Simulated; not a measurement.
PtRh:

```
CELL_PARAMETERS angstrom
0.00000 2.58333 2.58333
2.58333 0.00000 2.58333
2.58333 2.58333 0.00000
ATOMIC_POSITIONS crystal
Rh 0.50000 0.50000 0.50000
Pt 0.00000 0.00000 0.00000
```

The cell was built by a generator and needn't be a form met in nature.

| Quantity | Value |
| --- | --- |
| Program | unnamed code |
| Task | relaxation of cell and atoms |
| Functional | PBEsol0 |
| Potentials or basis | built-in PAW |
| Cutoff | 420 eV (not typed: the program's choice for these potentials) |
| k mesh | 5 × 5 × 5 |
| Occupations | fermi-dirac, width 0.05 eV |
| Spin | no spin polarisation |

At the start: volume 17.24 Å³/atom.

Task: Where does the relaxation end?

Result: It ends after 5 steps and the volume is 16.21 Å³/atom (-6.0 %); space group Fm-3m (No. 225, to 0.05 Å).

The path:
```
step  energy change (eV)  largest force (eV/Å)  volume (Å³)
   1              0.0000                0.0000        34.48
   2             -0.0810                0.0000        32.66
   3             -0.0825                0.0000        32.38
   4             -0.0825                0.0000        32.41
   5             -0.0815                0.0000        32.41
```

Final structure:
```
Rh Pt
1.0
     0.00000    2.53056    2.53056
     2.53056    0.00000    2.53056
     2.53056    2.53056    0.00000
Rh Pt
1 1
Direct
  0.50000 0.50000 0.50000
  0.00000 0.00000 0.00000
```

Caveat: the k mesh is coarse (spacing up to 0.42 Å⁻¹), so the values aren't converged, least of all with exact exchange; the plane-wave basis is chosen anew once the cell has moved, so the energies of steps on either side of that aren't comparable; the PAW data sets come from PBE, with cores solved anew for the run's functional, which leaves a small shift of forces and pressure.

Run time: the PBEsol0 cell relaxation behind this (2 atoms in its input) took 2 min of wall time on one NVIDIA H100 GPU, with 2 threads of AMD EPYC 7R13 (Zen 3). The host was shared with other jobs. The program was a development build.
